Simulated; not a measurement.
Level of theory: DFT PBE, scalar-relativistic, plane waves, PAW. Settings: cutoff 420 eV, Γ-centred meshes spaced at most about 0.3 Å⁻¹, and about 0.25 Å⁻¹ or finer for metals (2π included), Gaussian smearing. No spin polarisation.

All energies are static (0 K, no zero-point motion).

Compare these two cells of Si₂Sn, each relaxed at this level.

A.

```yaml
crystal:
  lattice:
    - [1.86199, 1.07502, 5.34037]
    - [-1.86199, 1.07502, 5.34037]
    - [0.00000, -2.15004, 5.34037]
  atoms:
    - { symbol: Si, position: [0.19735, 0.19735, 0.19735] }
    - { symbol: Si, position: [0.46625, 0.46625, 0.46625] }
    - { symbol: Sn, position: [0.00311, 0.00311, 0.00311] }
```

B.

```yaml
crystal:
  lattice:
    - [3.78120, 0.00000, 0.00000]
    - [-1.89060, 3.27462, 0.00000]
    - [0.00000, 0.00000, 5.04233]
  atoms:
    - { symbol: Si, position: [0.33333, 0.66667, 0.60089] }
    - { symbol: Si, position: [0.66667, 0.33333, 0.39911] }
    - { symbol: Sn, position: [0.00000, 0.00000, 0.00000] }
```

Question: Which is lower in energy, and by how much?

Answer: B is lower, by 29 meV/atom. A has space group R3m (No. 160), 21.4 Å³/atom and no gap on its mesh; B has space group P-3m1 (No. 164), 20.8 Å³/atom and no gap. Counting Si atoms around Sn (those within 1.25 times the shortest such distance or 1.15 times the sum of covalent radii; the shortest distance is added where it is long for a bond), A has Sn 7 from 3.0 Å and B has Sn 6 from 3.0 Å. Even the lower one lies +0.24 eV/atom against the reference forms of the elements (uncorrected), so neither is stable at this level. In A, around Si on its first site lie 3 Si at 2.39 Å and 4 Sn at 3.10–3.11 Å; Si on its second site is surrounded by 3 Si at 2.39 Å, 3 Sn at 2.99 Å, 6 Si at 3.72 Å and 3 Sn at 3.91 Å; Sn is surrounded by 7 Si at 2.99–3.11 Å, 6 Sn at 3.72 Å and 3 Si at 3.91 Å. In B, Si has 3 Si at 2.41 Å and 3 Sn at 2.97 Å; Sn has 6 Si at 2.97 Å. Both come from invented guesses. The lowest form computed isn't among them: it has Si and Sn ordered on diamond sites, space group P-3m1 (No. 164), 25.3 Å³/atom and lies 103 meV/atom below the best shown.

The k mesh leaves some 4 meV/atom of noise in the energy of each metallic cell. Cells relaxed within their symmetry can be saddle points. Some structure types and database cells were kept out of the candidates from the start, so a known form may be missing.

Both cells keep a network of three-connected silicon, with Si–Si distances close to those of ordinary single bonds, while every Si–Sn contact is well beyond a normal covalent bond. The motif recalls layered Zintl disilicides, where an electropositive metal fills the silicon lone pairs. Tin is too similar to silicon in electronegativity to play that role fully, which probably leaves delocalised, weaker Si–Sn bonding and fits the absence of a gap. B's advantage probably comes from its more even, somewhat shorter Si–Sn contacts, since its Si–Si bonds are slightly longer than A's.

The diamond-like ordering is lower still because four valence electrons per atom suit four directional two-centre bonds, even at the cost of a much larger volume. It too remains above the separated elements, in line with the poor mutual solubility of silicon and tin, whose size mismatch strains a shared tetrahedral network. Compression should at first favour B over both A and the diamond-like form, as B is the densest, but the static energies don't establish a transition pressure.
